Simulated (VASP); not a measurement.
Here is a VASP 6.6.1 calculation.

The input POSCAR:

```
B
1.0
    2.2130123495      0.0000000000      0.0000000000
   -1.1065061747      1.9165249135      0.0000000000
    0.0000000000      0.0000000000      3.5918362432
B
2
Direct
    0.3333333333      0.6666666667      0.2500000000
    0.6666666667      0.3333333333      0.7500000000
```

INCAR.step1

```
SYSTEM = B
ALGO = Normal ; EDIFF = 1E-4
ENCUT = 520 ; GGA = PE
ISMEAR = 0 ; LASPH = .True.
LCHARG = .False. ; LREAL = .False.
LWAVE = .True. ; NBANDS = 10
NELM = 100 ; PREC = Accurate
SIGMA = 0.1
```

INCAR.step2

```
SYSTEM = B
ALGO = Normal ; EDIFF = 1E-6
ENCUT = 520 ; ISIF = 2
ISMEAR = 0 ; ISTART = 1
LASPH = .True. ; LCHARG = .True.
LELF = .True. ; LMIXTAU = .True.
LREAL = .False. ; LVHAR = .True.
LWAVE = .False. ; METAGGA = R2SCAN
NBANDS = 10 ; NELM = 100
PREC = Accurate ; SIGMA = 0.1
```

File KPOINTS:

```
k-points
0
Gamma
  9 9 6
  0 0 0
```

Potentials or basis: VASP PAW PBE potentials, release 64 (B).

Run with:

```console
$ cat potpaw_PBE.64/B/POTCAR > POTCAR
$ cp INCAR.step1 INCAR
$ mpirun -np 1 vasp_std > vasp.out
$ cp INCAR.step2 INCAR
$ mpirun -np 1 vasp_std > vasp.out
```

Q: Predict the band gap on the k mesh.

A: None (metal or under the smearing width).

Q: Predict the pressure.

A: -38.4 GPa.

Stress tensor (GPa, compression positive):
```
-44.80   0.00   0.00
  0.00 -44.80   0.00
  0.00   0.00 -25.65
```

Caveat: the k mesh is coarse (spacing up to 0.36 Å⁻¹), so the values aren't converged; the pressure on the cell as given is tens of GPa; the PAW data sets were made with another functional, which shifts forces and pressure a little.

Run time: the r2SCAN single point behind this (2 atoms in its input) needed 24 s (wall time) on one MPI rank of Intel Xeon Platinum 8559C (Emerald Rapids). The host was shared with other jobs, which can slow a run.
